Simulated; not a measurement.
# A plane-wave run on TiSb$_{2}$

Input file of the program:

```yaml
crystal:
  lattice:
    - [1.84095233, 3.18862062, 0.0]
    - [-1.84095233, 3.18862062, 0.0]
    - [0.0, 0.0, 11.6056197]
  atoms:
    - { symbol: Sb, position: [0.3333, 0.3334, 0.0] }
    - { symbol: Sb, position: [0.6666, 0.6667, 0.5] }
    - { symbol: Ti, position: [0.3333, 0.3334, 0.375], spin: 1, spin_axis: [0.0, 0.0, 1.0] }
    - { symbol: Ti, position: [0.6666, 0.6667, 0.875], spin: 1, spin_axis: [0.0, 0.0, 1.0] }
    - { symbol: Sb, position: [0.0, 0.0, 0.25] }
    - { symbol: Sb, position: [0.0, 0.0, 0.75] }
  symmetry: { tolerance: 0.0003 }
kpoints:
  mp_grid: { grid: [11, 11, 3], shift: [0, 0, 0] }
  band_path:
    path:
      - [0.0, 0.0, 0.0]
      - [0.49999995, -1.8e-07, 0.0]
      - [0.66666648, 0.33333306, 0.0]
      - [0.0, 0.0, 0.0]
      - [0.0, 0.0, 0.5]
      - [0.49999995, -1.8e-07, 0.5]
      - [0.66666648, 0.33333306, 0.5]
      - [0.0, 0.0, 0.5]
      - [0.49999995, -1.8e-07, 0.5]
      - [0.49999995, -1.8e-07, 0.0]
      - [0.66666648, 0.33333306, 0.5]
    npoints: 7
magnetization:
  noncollinear: true
  spin_orbit: true
scf:
  occupations: { method: fermi_dirac }
  lower_state_search: "off"
  max_iter: 200
hamiltonian:
  pseudopotentials: { kind: paw_fr }
  xc: pbe
basis:
  ecutwfc: 420
  fft_grid_basis: typed
output:
  forces: true
  stress: true
  eigenvalues: true
  bader: true
  populations: true
  elf: true
  write_potential: true
  volumetric_format: npy
  dos:
    e_range: [-12, 8]
    de: 0.05
    projected: { site_lists: { Sb: [Sb], Ti: [Ti] } }
    method: { smearing: { sigma: 0.1, scheme: gaussian } }
checkpoint:
  read: saved_state
```

Command:

```sh
dft run input.yaml --threads 2 --pin off --max-ram 5120MiB --backend cpu --events-out ev --progress --plain --runs-dir out
```

The saved state is an earlier solution for the same cell, perhaps on another mesh. The state carries no moments; the state need not be the lowest.

Output (shortened):

```
Warning: the atoms were moved onto the symmetric positions of the space group found under crystal.symmetry.tolerance 3.0e-4 (fractional; no operation is sought that the atoms, as they stand in a round, miss by more than twice it, and no atom is moved by as much as it), and the run uses the moved positions.
Warning: output.stress: scf.convergence.dr2_threshold = 1e-7 eV (the SCF's general default) is looser than the 6e-10 eV advised for a printed stress (1e-10 eV for each atom of the cell: 6).
Pseudopotentials: kind: paw_fr
Pseudopotential: Sb, paw_fr, valence charge 15, recommended cutoff 420 eV (normal), Sb.paw#standard-fr
Pseudopotential: Ti, paw_fr, valence charge 12, recommended cutoff 420 eV (normal), Ti.paw#standard-fr
Functional definition: PBE
  exchange = pbe_x(kappa = kappa, mu = beta*pi^2/3)
  correlation = pbe_c(beta = beta)
Crystal: 6 atoms, lattice volume = 136.252 Å³
Basis set: ecut = 420 eV, 2667 PW (Γ), exchange–correlation on 50×50×160 points (8 copies of the dense FFT grid, shifted against one another)
Bands: 102, of which v1, the nominal top of the filled ones, is band 84 counted from 1 (83 counted from 0)
Symmetry: 6 space group operations + 6 with time reversal
Magnetic group: BNS 186.207 (UNI 1437), of the structure as read, at distance tolerance 1.5e-3 Å
k-points: 37 of 363 (time reversal used)
Initial density: read from a saved state, or passed on in memory by an earlier SCF of this step, an earlier step, the calling program or the single point that the run made first
Starting moments: Σ|m| = 2 μB on 2 of 6 sites; this step starts from the density that it was given
Functional: x = pbe(κ = 0.804, μ = 0.2195), c = pbe(β = 0.0667)
SCF iter   1: F=—  Δρ=2.04e-3  dr2=1.22e-3  dr2_m=1.28e-3  |M|=2.50e-4 ∫|m|=7.74e-3 μB mc-row=0.0e0
SCF iter   2: F=—  Δρ=1.47e-3  dr2=7.13e-4  dr2_m=6.36e-4  |M|=5.81e-4 ∫|m|=5.78e-3 μB mc-row=0.0e0
SCF iter   3: F=—  Δρ=1.00e-3  dr2=5.06e-5  dr2_m=3.14e-4  |M|=1.12e-3 ∫|m|=4.28e-3 μB mc-row=0.0e0
SCF iter   4: F=—  Δρ=7.07e-4  dr2=1.23e-5  dr2_m=1.56e-4  |M|=9.73e-4 ∫|m|=3.27e-3 μB mc-row=0.0e0
SCF iter   5: F=—  Δρ=4.98e-4  dr2=5.28e-6  dr2_m=7.75e-5  |M|=8.21e-4 ∫|m|=2.52e-3 μB mc-row=0.0e0
SCF iter   6: F=—  Δρ=3.52e-4  dr2=7.86e-7  dr2_m=3.86e-5  |M|=6.86e-4 ∫|m|=1.95e-3 μB mc-row=0.0e0
SCF iter   7: F=—  Δρ=2.48e-4  dr2=1.54e-7  dr2_m=1.92e-5  |M|=5.84e-4 ∫|m|=1.52e-3 μB mc-row=0.0e0
SCF iter   8: F=—  Δρ=1.75e-4  dr2=4.23e-8  dr2_m=9.62e-6  |M|=4.97e-4 ∫|m|=1.19e-3 μB mc-row=0.0e0
SCF iter   9: F=—  Δρ=1.24e-4  dr2=2.44e-8  dr2_m=4.82e-6  |M|=4.24e-4 ∫|m|=9.45e-4 μB mc-row=0.0e0
SCF iter  10: F=-30945.3951 eV  Δρ=7.05e-6  dr2=2.19e-9  dr2_m=1.55e-8  |M|=1.61e-4 ∫|m|=2.54e-4 μB mc-row=0.0e0
SCF iter  11: F=-30945.3951 eV  Δρ=3.11e-6  dr2=6.56e-10  dr2_m=3.02e-9  |M|=8.16e-5 ∫|m|=1.22e-4 μB mc-row=0.0e0
SCF iter  12: F=-30945.3951 eV  Δρ=3.07e-7  dr2=1.83e-10  dr2_m=2.96e-11  |M|=9.34e-6 ∫|m|=1.19e-5 μB mc-row=0.0e0
Magnetization: |M| = 0.0000 μB,  M = ( 0.0000,  0.0000, +0.0000) μB
Absolute magnetization: 0.0000 μB (∫|m|, with the PAW one-centre terms)
  site 0: m = (+0.0000, +0.0000, +0.0000) μB, |m| = 0.0000 μB  (R = 1.06 Å)
  site 1: m = ( 0.0000,  0.0000, +0.0000) μB, |m| = 0.0000 μB  (R = 1.06 Å)
  site 2: m = (+0.0000, +0.0000, +0.0000) μB, |m| = 0.0000 μB  (R = 1.06 Å)
  site 3: m = ( 0.0000, +0.0000, +0.0000) μB, |m| = 0.0000 μB  (R = 1.06 Å)
  site 4: m = (+0.0000, +0.0000, +0.0000) μB, |m| = 0.0000 μB  (R = 1.06 Å)
  site 5: m = ( 0.0000,  0.0000, +0.0000) μB, |m| = 0.0000 μB  (R = 1.06 Å)
Free energy (F): -30945.3951 eV
Harris-Foulkes:  -30945.3951 eV  (|F-HF|=8.73e-11)
Internal energy: -30945.2326 eV  (E = F + TS)
E sigma→0 (E₀):  -30945.3138 eV
Entropy (-TS):   -0.1624 eV (-27.073 meV/atom)
Fermi energy:    12.1087 eV
--- Stress (GPa, compression-positive) ---
       18.2004       0.0000       0.0000
        0.0000      18.2004       0.0000
        0.0000       0.0000      17.9079
  P = ⅓ Tr σ = 18.1029 GPa (181.029 kbar)
--- Löwdin populations: 6 sites ---
  site symbol       q [e]
     0     Sb     15.0166
     1     Sb     15.0166
     2     Ti     11.7967
     3     Ti     11.7967
     4     Sb     15.0217
     5     Sb     15.0217
  spilling = 0.0039 (of n_electrons = 84.0000)
--- Bader charges: 6 sites ---
  site symbol  charge [e]  shift [e]  m_x [muB]  m_y [muB]  m_z [muB]
     0     Sb     -0.4849     0.0010     0.0000     0.0000     0.0000
     1     Sb     -0.4849     0.0010     0.0000     0.0000     0.0000
     2     Ti      0.9900     0.0021     0.0000     0.0000     0.0000
     3     Ti      0.9900     0.0021     0.0000     0.0000     0.0000
     4     Sb     -0.5051     0.0010     0.0000     0.0000     0.0000
     5     Sb     -0.5051     0.0010     0.0000     0.0000     0.0000
```

Origin: a known structure type with other elements, at an estimated volume, so it need not be a known compound. Caveats: the SCF threshold is loose for a stress; atoms or cell far from equilibrium.

Run time, from a saved density: 4.8 min on 2 threads of Intel(R) Xeon(R) Platinum 8375C CPU @ 2.90GHz (Ice Lake), with other jobs on the host, peak memory 1.7 GiB.
